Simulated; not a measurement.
## A series in volume per atom on La3In

All results are calculated. Plane-wave density functional theory, PAW datasets, Gaussian smearing 0.05 eV: one cell with all forces under 0.002 eV/angstrom; stress (xx yy zz yz xz xy) and pressure positive in compression; spin moments; energy counted from the lowest of this functional's runs near zero pressure.

Cell of the first row (space group Pm-3m, No. 221):
```
La3In
1.0
      5.0719     0.0000     0.0000
      0.0000     5.0719     0.0000
      0.0000     0.0000     5.0719
La In
3 1
Direct
  0.00000 0.50000 0.50000
  0.50000 0.50000 0.00000
  0.50000 0.00000 0.50000
  0.00000 0.00000 0.00000
```

Settings of every row: functional RPBE; exact exchange fraction 0; fraction rule fixed; exchange screening 0 Å⁻¹; dispersion none; spin treatment none; moment partition spheres; spin axis none; wave cutoff 420 eV; k mesh 6x6x6; SCF start atoms; lower state search light; symmetry use detected.

Atom first moment, atom hubbard u: 0 on all atoms.

Limits: no spin-orbit coupling, which matters for these elements.

| row | volume per atom (Å³) | energy above zero pressure cell (meV per atom) | pressure (GPa) |
| --- | --- | --- | --- |
| 1 | 32.618 | ? | ? |
| 2 | 32.879 | 3.8 | 1.18 |
| 3 | 33.138 | 2.16 | 0.88 |
| 4 | 33.298 | 1.39 | 0.71 |
| 5 | 33.977 | 0 | -0.01 |
| 6 | 34.657 | 1.46 | -0.66 |
| 7 | 35.337 | 5.53 | -1.25 |

Question: what energy above zero pressure cell and pressure should row 1 give?

Worked fit of energy above zero pressure cell. Take u = (V_r/V)^(2/3) − 1 with V_r = 33.638 Å³ an atom, which is twice the finite (Eulerian) strain; such expansions in the strain, on which the Birch-Murnaghan equation of state is built, carry the rest volume and the bulk modulus. The shown rows have u = 0.01533, 0.01003, 0.0068, -0.00666, -0.0197, -0.03232. Least squares give energy above zero pressure cell = 0.316 + 102.3 × u + 8155 × u² meV per atom; a straight line predicts inner rows, each left out in turn, worse (root mean square 1.8 against 0.0063 meV per atom). The rows lie off it by 0.00, 0.00, 0.00, 0.00, -0.01, 0.00. Its lowest point lies at u = -0.0063, or V = 33.96 Å³ an atom, and the curvature there gives the bulk modulus at fixed shape and fractions, B = (4/9)(1 + u)² E″(u)/V = 33.8 GPa. The withheld row has u = 0.02074, so the fit gives 0.316 + 102.3 × (0.02074) + 8155 × (0.02074)² = 5.95 meV per atom.

The calculation gave 5.92 meV per atom. The fit lies 0.03 meV per atom (0.51 % of the column's range) above it; its largest miss of a shown row is 0.01 meV per atom. This row lies beyond the range of the fit.

Worked fit of pressure. Take u = (V_r/V)^(2/3) − 1 with V_r = 33.638 Å³ an atom, which is twice the finite (Eulerian) strain; such expansions in the strain, on which the Birch-Murnaghan equation of state is built, carry the rest volume and the bulk modulus. The shown rows have u = 0.01533, 0.01003, 0.0068, -0.00666, -0.0197, -0.03232. Least squares give pressure = 0.339 + 53.04 × u + 119.5 × u² GPa; a straight line predicts inner rows, each left out in turn, worse (root mean square 0.027 against 0.0041 GPa). All shown rows lie on it to the printed digit. The pressure vanishes at u = -0.0065, or V = 33.97 Å³ an atom, and there the bulk modulus at fixed shape and fractions is B = −V dP/dV = (2/3)(1 + u) dP/du = 34.1 GPa. The withheld row has u = 0.02074, so the fit gives 0.339 + 53.04 × (0.02074) + 119.5 × (0.02074)² = 1.49 GPa.

The calculation gave 1.5 GPa. The fit lies 0.01 GPa (0.36 % of the column's range) below it, one unit of the last digit. This row lies beyond the range of the fit.

Run times: 7 timed runs behind this (RPBE single point; inputs of 4 atoms) took 1.4 to 1.7 s of wall time each (median 1.4 s), on 4 threads of Arm Neoverse V2. Launch command: `dft run input.yaml --threads 4 --pin off --max-ram 6144MiB --backend cpu --events-out ev --progress --plain --runs-dir out`. The hosts were shared, so the times are rough. The program was a development build.
